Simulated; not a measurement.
A plane-wave DFT run (scalar-relativistic PAW potentials unless the input names others): input and command.

```yaml
crystal:
  lattice:
    - [-1.5605212718, 1.5605212718, 5.8924845689]
    - [1.5605212718, -1.5605212718, 5.8924845689]
    - [1.5605212718, 1.5605212718, -5.8924845689]
  atoms:
    - { symbol: "Y", position: [0.0, 0.0, 0.0], spin: 2.0 }
    - { symbol: Re, position: [0.6941305921, 0.6941305921, 0.0] }
    - { symbol: Re, position: [0.3058694079, 0.3058694079, 0.0] }
basis:
  ecutwfc: 420
kpoints:
  mp_grid: { grid: [20, 20, 20] }
hamiltonian:
  xc: pbe
scf:
  occupations: { method: gaussian, width: 0.1 }
  max_iter: 50
output:
  forces: true
  eigenvalues: true
  stress: true
```

```bash
dft run input.yaml --threads 1 --pin off --max-ram 2560MiB --backend cpu --events-out ev --progress --plain --runs-dir out
```

Q: What is wrong with this input?

A: The program refuses it, because of a moment without spin polarisation (crystal.atoms[0].spin: not typed → 2.0). Without that key it is accepted.

Abridged log:
```
Error: inconsistent input (magnetization.spin_polarized): false but per-atom `spin:`, `per_species`, `initial_magnetization`, `magnetic_field`, or `spin_locking` is set
```